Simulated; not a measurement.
A sheet of Ta$_{2}$N under strain

A free-standing layer, 3 atoms in a cell of 3.070 × 3.070 Å at 120° (M2X type), 2.36 Å between its outer nuclei, built from a prototype, its stability not tested in these runs. The program: PBE+D3(BJ), PAW, 420 eV, 18×18×1 mesh. It is strained by x per cent equally along both axes, atoms relaxed; y is the tensile stress along x per length. The small cell can't ripple, as a free sheet would under compression.

```tsv
x (%)	y (N/m)	vacuum level over E_F (eV)
-4.0	0.69	5.09
-2.0	-4.07	4.95
0.0	0.00	4.81
2.0	4.49	4.80
4.0	8.16	4.80
7.0	?	?
```

Problem. Fit y = c1 x + c2 x² to the other rows, give the stiffness, and predict the missing row.

Solution. Least squares on the rows shown. y = 1.175 x + 0.2634 x². The stiffness C11 + C12 is 100 c1 = 118 N/m. The two rows next to zero alone give 214 N/m, the better figure for small strains. With a term in x³ added, the coefficient of x becomes 2.542, 116 % more, which shows how far this figure hangs on the form. At x = 7.0 the fit asked for gives 21.13 N/m. The run gave 7.95 N/m, so the fit is 13.18 N/m too high, 110 % of the span of the series, against an rms of 1.65 N/m on the fitted rows. The row lies outside the fitted range. With a term in x³ added, a fit to the same known rows predicts -3.78 N/m, which misses by about as much or more on the other side: the known rows don't fix the higher terms.

In the withheld run the vacuum level lies 4.80 eV over E_F. Spin polarisation was left out, and a magnetic state may lie lower. Spin–orbit coupling is left out, which can shift energies with elements as heavy as these.

Wall-clock times with 3 atoms in the input, where recorded: PBE+D3(BJ) relaxation (5 runs), 39 to 72 s each; PBE+D3(BJ) cell relaxation, 55 s. They ran on one thread of Arm Neoverse V2. Launch command: `dft run input.yaml --threads 1 --pin off --max-ram 2560MiB --backend cpu --events-out ev --progress --plain --runs-dir out`. Each time covers all that its run computed. The hosts were shared with other jobs. The program was a development build.
